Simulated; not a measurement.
The calculation used an electronic-structure code, DFT PBE, scalar-relativistic, plane waves, PAW. Settings: cutoff 420 eV, Γ-centred meshes spaced at most about 0.3 Å⁻¹, and about 0.25 Å⁻¹ or finer for metals (2π included), Gaussian smearing. Cells run with spin keep no moment; the others have no spin polarisation.

These are static total energies at zero pressure.

Two forms of TiH6 were relaxed alike.

1.

```xyz
7
Lattice="3.2638 0.0000 0.0000 0.0000 3.2638 0.0000 0.0000 0.0000 3.2638" Properties=species:S:1:pos:R:3 pbc="T T T"
Ti    1.6319    1.6319    1.6319
H     2.1030    0.0000    0.0000
H     1.1608    0.0000    0.0000
H     0.0000    2.1030    0.0000
H     0.0000    1.1608    0.0000
H     0.0000    0.0000    2.1030
H     0.0000    0.0000    1.1608
```

2.

```xyz
7
Lattice="0.0000 2.6817 2.6817 2.6817 0.0000 2.6817 2.6817 2.6817 0.0000" Properties=species:S:1:pos:R:3 pbc="T T T"
Ti    2.6817    2.6817    2.6817
H     0.0000    1.3408    1.3408
H     2.6817    1.3408    1.3408
H     1.3408    0.0000    1.3408
H     1.3408    2.6817    1.3408
H     1.3408    1.3408    0.0000
H     1.3408    1.3408    2.6817
```

**Question.** Which form is favoured at zero pressure, and by what margin per atom?

**Answer.** Cell 2 is lower, by 177 meV/atom. Cell 1 has space group Pm-3m (No. 221), 5.0 Å³/atom and no gap on its mesh; cell 2 has space group Fm-3m (No. 225), 5.5 Å³/atom and no gap. Counting H atoms around Ti (those within 1.25 times the shortest such distance or 1.15 times the sum of covalent radii, 1.27 where that leaves under three), cell 1 has Ti 24 and cell 2 has Ti 12. Cell 1 holds H–H pairs (shortest 0.94 Å); in cell 2 the shortest H–H distance is 1.90 Å. The lower one is the more open, so pressure narrows the difference. Even the lower one lies +0.43 eV/atom against the reference forms of the elements (uncorrected), so neither is stable at this level. In cell 1, around Ti lie 24 H at 2.36 Å; around H lie 1 H at 0.94 Å, 4 H at 1.64 Å, 1 H at 2.32 Å, 4 Ti at 2.36 Å and 8 H at 2.40 Å. In cell 2, Ti has 12 H at 1.90 Å; H has 2 Ti at 1.90 Å and 8 H at 1.90 Å. Both come from invented guesses. The lowest form computed isn't among them: it has space group P6/mmm (No. 191), 4.8 Å³/atom and lies 42 meV/atom below the best shown.

With hydrogen, zero-point motion can shift such differences by 10 meV/atom or more. Cells relaxed within their symmetry can be saddle points. Some structure types and database cells were kept out of the candidates from the start, so a known form may be missing.
